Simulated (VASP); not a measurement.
# A VASP 6.6.1 single-point calculation on BeTe

INCAR

```
NBANDS = 11
ENCUT = 520
NELM = 120
EDIFF = 1E-7
NSW = 0
LCHARG = .FALSE.
IVDW = 12
LASPH = .TRUE.
LWAVE = .FALSE.
IBRION = -1
SIGMA = 0.02
ISIF = 2
LREAL = .FALSE.
GGA = PE
ISMEAR = -1
PREC = Accurate
```

KPOINTS

```
KPOINTS created by Atomic Simulation Environment
0
Gamma
6 6 6
0 0 0
```

POSCAR

```
Be Te
 1.0000000000000000
     3.4260000000000002   -0.0092000000000000    0.0342000000000000
    -0.0092000000000000    3.3694000000000002   -0.0769000000000000
     0.0342000000000000   -0.0769000000000000    3.4289000000000001
 Be  Te
   1   1
Cartesian
  3.4075278800000004 -0.0525700000000000  3.4453643999999999
  1.7137573799999999  1.5992647900000001  1.7073142600000000
```

The recommended PBE PAW datasets give the neutral cell 8 valence electrons.

Command

```
mpirun -np 1 vasp_std
```

OSZICAR

```
N       E                     dE             d eps       ncg     rms          rms(c)
DAV:   1     0.187572925830E+02    0.18757E+02   -0.33418E+03  2464   0.593E+02
DAV:   2    -0.444501859624E+01   -0.23202E+02   -0.22369E+02  3372   0.904E+01
DAV:   3    -0.540446399129E+01   -0.95945E+00   -0.95066E+00  3101   0.184E+01
DAV:   4    -0.541232756967E+01   -0.78636E-02   -0.78623E-02  3091   0.207E+00
DAV:   5    -0.541243408883E+01   -0.10652E-03   -0.10652E-03  2972   0.236E-01    0.766E+00
DAV:   6    -0.540883032893E+01    0.36038E-02   -0.69450E-03  2992   0.356E-01    0.472E+00
DAV:   7    -0.540830785415E+01    0.52247E-03   -0.65714E-03  2827   0.493E-01    0.263E-01
DAV:   8    -0.540820971647E+01    0.98138E-04   -0.63464E-04  2950   0.112E-01    0.120E-01
DAV:   9    -0.540820485370E+01    0.48628E-05   -0.33277E-05  2986   0.329E-02    0.215E-02
DAV:  10    -0.540820441870E+01    0.43499E-06   -0.11062E-06  2977   0.644E-03    0.346E-03
DAV:  11    -0.540820413009E+01    0.28862E-06   -0.13215E-07  2016   0.198E-03    0.163E-03
DAV:  12    -0.540820412078E+01    0.93079E-08   -0.23029E-08  1919   0.869E-04
   1 F= -.61754457E+01 E0= -.61745628E+01  d E =-.176584E-02
```

Standard output (part)

```
POSCAR found type information on POSCAR BeTe
 POSCAR found :  2 types and       2 ions
 LDA part: xc-table for (Slater+PW92), standard interpolation
 POSCAR, INCAR and KPOINTS ok, starting setup
 WAVECAR not read
 entering main loop
```

From OUTCAR

```
k-points           NKPTS =    112   k-points in BZ     NKDIM =    112   number of bands    NBANDS=     11

   NELECT =       8.0000    total number of electrons

   dimension x,y,z NGX =    28 NGY =   28 NGZ =   28
   dimension x,y,z NGXF=    56 NGYF=   56 NGZF=   56

  energy-cutoff  :      520.00
  volume of cell :       39.56
      direct lattice vectors                 reciprocal lattice vectors
     3.426000000 -0.009200000  0.034200000     0.291916445  0.000730988 -0.002895194
    -0.009200000  3.369400000 -0.076900000     0.000730988  0.296942566  0.006652245
     0.034200000 -0.076900000  3.428900000    -0.002895194  0.006652245  0.291816785

 k-points in reciprocal lattice and weights: KPOINTS created by Atomic Simulation Env
   0.00000000  0.00000000  0.00000000       0.005
   0.16666667  0.00000000 -0.00000000       0.009
   0.33333333  0.00000000 -0.00000000       0.009
   0.50000000  0.00000000 -0.00000000       0.005
  -0.00000000  0.16666667  0.00000000       0.009
   0.16666667  0.16666667  0.00000000       0.009
   0.33333333  0.16666667  0.00000000       0.009
   0.50000000  0.16666667 -0.00000000       0.009
   ...

 E-fermi :   7.4611

 k-point     1 :       0.0000    0.0000    0.0000
  band No.  band energies     occupation
      1      -6.3336      2.00000
      2       5.9572      2.00000
      3       6.1405      2.00000
      4       6.5656      2.00000
      5       7.7471      0.00000
      6      11.4459      0.00000
      7      11.5977      0.00000
      8      14.8616      0.00000
      9      15.2582      0.00000
     10      15.6257      0.00000
     11      20.9784      0.00000

 k-point     2 :       0.1667    0.0000   -0.0000
  band No.  band energies     occupation
      1      -6.0641      2.00000
      2       3.7812      2.00000
      3       6.3270      2.00000
      4       6.8714      2.00000
      5       8.7348      0.00000
      6      11.8737      0.00000
      7      13.6160      0.00000
      8      14.0183      0.00000
      9      14.4164      0.00000
     10      14.5407      0.00000
     11      19.7667      0.00000

 k-point     3 :       0.3333    0.0000   -0.0000
  band No.  band energies     occupation
      1      -5.3755      2.00000
      2       1.1896      2.00000
      3       7.1999      2.00000
      4       7.7015      0.00001
      5       9.5534      0.00000
      6      12.0286      0.00000
      7      12.4019      0.00000
      8      12.8515      0.00000
      9      12.9516      0.00000
     10      16.9401      0.00000
     11      17.9932      0.00000

 k-point     4 :       0.5000    0.0000   -0.0000
  band No.  band energies     occupation
      1      -4.8885      2.00000
      2       0.0329      2.00000
      3       7.9412      0.00000
      4       8.3777      0.00000
      5      10.1619      0.00000
      6      10.8400      0.00000
      7      11.3253      0.00000
      8      11.9346      0.00000
      9      13.8669      0.00000
     10      15.2566      0.00000
     11      21.3445      0.00000

 k-point     5 :      -0.0000    0.1667    0.0000
  band No.  band energies     occupation
      1      -6.0454      2.00000
      2       4.0137      2.00000
      3       6.3412      2.00000
      4       6.5266      2.00000
      5       8.5956      0.00000
      6      11.7709      0.00000
      7      13.7547      0.00000
      8      14.1032      0.00000
      9      14.2950      0.00000
     10      14.8437      0.00000
     11      19.8635      0.00000

 ...

  Total      -1.31270    -1.27866    -1.30795    -0.05427    -0.24104     0.18890
  in kB     -53.16810   -51.78935   -52.97567    -2.19793    -9.76296     7.65115
  external pressure =      -52.64 kB  Pullay stress =        0.00 kB

 POSITION                                       TOTAL-FORCE (eV/Angst)
 -----------------------------------------------------------------------------------
      3.40753     -0.05257      3.44536        -0.035554      0.088957     -0.019931
      1.71376      1.59926      1.70731         0.035554     -0.088957      0.019931
 -----------------------------------------------------------------------------------
    total drift:                               -0.000015     -0.000027      0.000000

  FREE ENERGIE OF THE ION-ELECTRON SYSTEM (eV)
  ---------------------------------------------------
  free  energy   TOTEN  =        -6.1754457169 eV

  energy  without entropy=       -6.1736798784  energy(sigma->0) =       -6.17456280
```

It converged. Results: gap between bands v and c on the k mesh -2.54 eV (bands overlap: a metal); least direct gap on the k mesh 0.09 eV; pressure -5.3 GPa; largest force 0.10 eV/Å. Band v is the last that the valence electrons fill when counted band by band, and c is the next.

On sound settings PBE gives a gap of -2.54 eV on its mesh and a pressure of -2.2 GPa for the intended cell.

The run took about 27 s on one core of a shared host (Intel Xeon Platinum 8488C) and held 0.19 GiB at most.
